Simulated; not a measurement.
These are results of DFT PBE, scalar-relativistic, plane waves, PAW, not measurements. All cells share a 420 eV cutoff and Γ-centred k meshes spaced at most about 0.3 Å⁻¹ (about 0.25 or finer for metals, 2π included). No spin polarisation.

All energies are static (0 K, no zero-point motion).

Compare these two cells of Mg2Te3O, each relaxed at this level.

A.

```
CELL_PARAMETERS angstrom
4.64969 2.68450 2.46655
-4.64969 2.68450 2.46655
0.00000 -5.36900 2.46655
ATOMIC_POSITIONS crystal
Mg 0.74209 0.74209 0.74209
Mg 0.25791 0.25791 0.25791
Te 0.00000 0.50000 0.00000
Te 0.00000 0.00000 0.50000
Te 0.50000 0.00000 0.00000
O 0.50000 0.50000 0.50000
```

B.

```
CELL_PARAMETERS angstrom
3.76482 -5.86340 0.00000
3.76482 5.86340 0.00000
0.00000 0.00000 4.35314
ATOMIC_POSITIONS crystal
Mg 0.72934 0.72934 0.50000
Mg 0.27066 0.27066 0.50000
Te 0.68524 0.31476 0.50000
Te 0.31476 0.68524 0.50000
Te 0.00000 0.00000 0.00000
O 0.00000 0.00000 0.50000
```

Problem. Which would you expect to be lower, and how large is the difference?

Solution. A is lower, by 41 meV/atom. A has space group R-3m (No. 166), 30.8 Å³/atom and no gap on its mesh; B has space group Cmmm (No. 65), 32.0 Å³/atom and no gap. Counting O or Te atoms around Mg (for each partner element, those within 1.25 times its shortest distance or 1.15 times the sum of covalent radii, where it is the nearest in units of that sum or under 1.3; a plus sign parts groups by distance over the sum of covalent radii), A has Mg 1+3 and B has Mg 5. In A, Mg has 1 O at 1.79 Å and 3 Te at 2.77 Å; around Te lie 2 Mg at 2.77 Å; O has 2 Mg at 1.79 Å. In B, around Mg lie 1 O at 2.04 Å, 2 Te at 2.78 Å and 2 Te at 2.98 Å; around Te on a site of symmetry m2m lie 2 Mg at 2.78 Å; around O lie 2 Mg at 2.04 Å and 2 Te at 2.18 Å; 1 more site not described. Both come from invented guesses. The lowest form computed isn't among them: it has space group P4mm (No. 99), 24.6 Å³/atom and lies 207 meV/atom below the best shown.

Weakly bound directions are ill-defined at this level, which has no dispersion term (Cmmm), and this can change margins and order among such cells. These runs have no spin–orbit coupling, which can matter for Te. Cells relaxed within their symmetry can be saddle points. Some types were kept out of the candidates beforehand, so the set may lack a known form.
